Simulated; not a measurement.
Theory: DFT PBE, scalar-relativistic, plane waves, PAW. Cutoff 420 eV, Γ-centred meshes of about 0.25 Å⁻¹ or finer for metals and 0.3 Å⁻¹ for insulators (2π included), Gaussian smearing. No spin polarisation.

These are static total energies at zero pressure.

Compare these two cells of Al₂In₃, each relaxed at this level.

A.

```yaml
crystal:
  lattice:
    - [7.71988, 0.00000, 0.00000]
    - [0.00000, 7.71988, 0.00000]
    - [0.00000, 0.00000, 3.99188]
  atoms:
    - { symbol: Al, position: [0.12344, 0.62343, 0.00000] }
    - { symbol: Al, position: [0.87657, 0.37656, 0.00000] }
    - { symbol: Al, position: [0.62343, 0.87657, 0.00000] }
    - { symbol: Al, position: [0.37656, 0.12344, 0.00000] }
    - { symbol: In, position: [0.50000, 0.50000, 0.00000] }
    - { symbol: In, position: [0.00000, 0.00000, 0.00000] }
    - { symbol: In, position: [0.67824, 0.17824, 0.50000] }
    - { symbol: In, position: [0.32176, 0.82176, 0.50000] }
    - { symbol: In, position: [0.17824, 0.32176, 0.50000] }
    - { symbol: In, position: [0.82176, 0.67824, 0.50000] }
```

B.

```yaml
crystal:
  lattice:
    - [4.80435, 0.00000, 0.00000]
    - [-2.40217, 4.16069, 0.00000]
    - [0.00000, 0.00000, 6.24770]
  atoms:
    - { symbol: Al, position: [0.66667, 0.33333, 0.83986] }
    - { symbol: Al, position: [0.33333, 0.66667, 0.16014] }
    - { symbol: In, position: [0.66667, 0.33333, 0.35902] }
    - { symbol: In, position: [0.33333, 0.66667, 0.64098] }
    - { symbol: In, position: [0.00000, 0.00000, 0.00000] }
```

**Question.** Which form is favoured at zero pressure, and by what margin per atom?

**Answer.** A is lower, by 32 meV/atom. A has space group P4/mbm (No. 127), 23.8 Å³/atom and no gap on its mesh; B has space group P-3m1 (No. 164), 25.0 Å³/atom and no gap. Counting all near atoms (those within 1.25 times the shortest distance at each site; a plus sign parts nearer from farther groups; a slash parts the counts of unlike sites), A has Al 9, In 6+4/4+8 and B has Al 11, In 11/6+6. The denser one is the lower, and pressure would at first widen the difference. Even the lower one lies +0.14 eV/atom against the reference forms of the elements (uncorrected), so neither is stable at this level. In A, Al has 1 Al at 2.70 Å and 8 In at 2.94–3.10 Å; around In on a site of symmetry 4/m lie 4 Al at 3.06 Å, 8 In at 3.47 Å and 2 In at 3.99 Å; around In on a site of symmetry m2m lie 6 Al at 2.94–3.10 Å and 4 In at 3.47 Å. In B, Al is surrounded by 7 In at 2.95–3.04 Å, 1 In at 3.24 Å and 3 Al at 3.42 Å; In on a site of symmetry 3m is surrounded by 4 Al at 3.00–3.04 Å, 1 Al at 3.24 Å, 3 In at 3.29 Å and 3 In at 3.57 Å; around In on a site of symmetry -3m lie 6 Al at 2.95 Å and 6 In at 3.57 Å. Both come from trial cells of a structure search, whose lowest cell (P4_2/mnm, 23.6 Å³/atom) lies 15 meV/atom below the lower of the two.

A has imaginary phonons (to 33i cm⁻¹ on its k mesh, which matters in a metal), so it may be a saddle point. Other cells relaxed within their symmetry can be saddle points. Some types were kept out of the candidates beforehand, so the set may lack a known form.

Wall times, where recorded: PBE cell relaxation (3 runs, 5 to 20 atoms), 40 s to 2.2 min each on 1 to 4 threads; PBE phonon run, 5 min on 3 threads. They ran on Arm Neoverse V2. Launch command of the longest: `dft run input.yaml --threads 3 --pin off --max-ram 7680MiB --backend cpu --events-out ev --progress --plain --runs-dir out`. This isn't a like-for-like benchmark. The hosts were shared with other jobs. The program was a development build.
